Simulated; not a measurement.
A surface is cut from this relaxed crystal of YbSe:

```
Yb Se
1.0
     0.00000    2.92800    2.92800
     2.92800    0.00000    2.92800
     2.92800    2.92800    0.00000
Yb Se
1 1
Cartesian
  2.9280 2.9280 2.9280
  0.0000 0.0000 0.0000
```

Miller indices refer to the conventional cell of Fm-3m (No. 225), a = 5.856 Å, b = 5.856 Å, c = 5.856 Å, α = 90.00°, β = 90.00°, γ = 90.00°.

The (111) slab of 6 planes, 8.5 Å thick with 15 Å of vacuum as cut; outer planes Se (top) and Yb (bottom).

Computed with DFT PBE, scalar-relativistic, plane waves, PAW. Settings: cutoff 420 eV, Γ-centred mesh 9×9×1 on the computed 6-atom cell, Gaussian smearing of 0.10 eV; no spin polarisation. The cell repeats along c with a dipole correction in the vacuum.

The work function is left out: read from the slab's Fermi level and from the bulk's it differs by over 0.3 eV, so the slab is too thin for it. The slab's inner planes relax by over 3 % too, so it holds no bulk-like region.

With the atoms at the bulk's places:

```json
{
  "Surface energy (mean of both faces)": "1.72 J/m²",
  "Dipole of the slab along +c, per cell": "-0.25 e·Å"
}
```

(1) What changes when all atoms relax?

With no bulk-like middle, the error of these values can't be bounded.

Spin-orbit coupling is left out, which matters for the bands of heavy elements. Without a Hubbard U the f levels lie too near the Fermi level, so gaps, band edges and the localisation of f electrons are unreliable. The electron density reaches far into the vacuum, where a semilocal potential decays too fast, so work functions are less certain.

## Answers

(1) The energy falls by 0.160 J/m² a face, and the largest move is 0.22 Å.

```yaml
Surface_energy_mean_of_both_faces: 1.56 J/m²
Dipole_of_the_slab_along_+c_per_cell: -0.25 e·Å
```

```csv
plane (bottom to top),atoms,"spacing to next, bulk (Å)",relaxed (Å),change (%)
1,Yb,1.690,1.676,-0.9
2,Se,1.690,1.820,+7.7
3,Yb,1.690,1.540,-8.9
4,Se,1.690,1.981,+17.2
5,Yb,1.690,1.335,-21.0
6,Se,,,
```

γ = (E_slab − N·E_bulk)/2A = 2.887 eV / (2 × 14.85 Å²) = 97.2 meV/Å² = 1.56 J/m², with N = 6 atoms. The cut crosses 3 bonds a cell (neighbours within 10 % of the shortest distances), so each costs 0.96 eV on this count. The top two spacings change in opposite senses (-21.0 and +17.2 %). The faces differ by 3.05 eV because the slab carries a dipole: a dipole layer of p per area A shifts the vacuum level by e·p/(ε0·A) = 180.95 V·Å × 0.2499 e·Å / 14.85 Å² = 3.05 eV.

Wall time of the runs, where recorded: PBE cell relaxation (2 atoms), 12 s; PBE single point (2 runs, 2 to 6 atoms), 9.2 to 35 s each; PBE relaxation (6 atoms), 2.4 min. They ran on 2 threads of Arm Neoverse V1. Launch command: `dft run input.yaml --threads 2 --pin off --max-ram 5632MiB --backend cpu --events-out ev --progress --plain --runs-dir out`. This isn't a like-for-like benchmark. The hosts were shared with other jobs. The program was a development build.
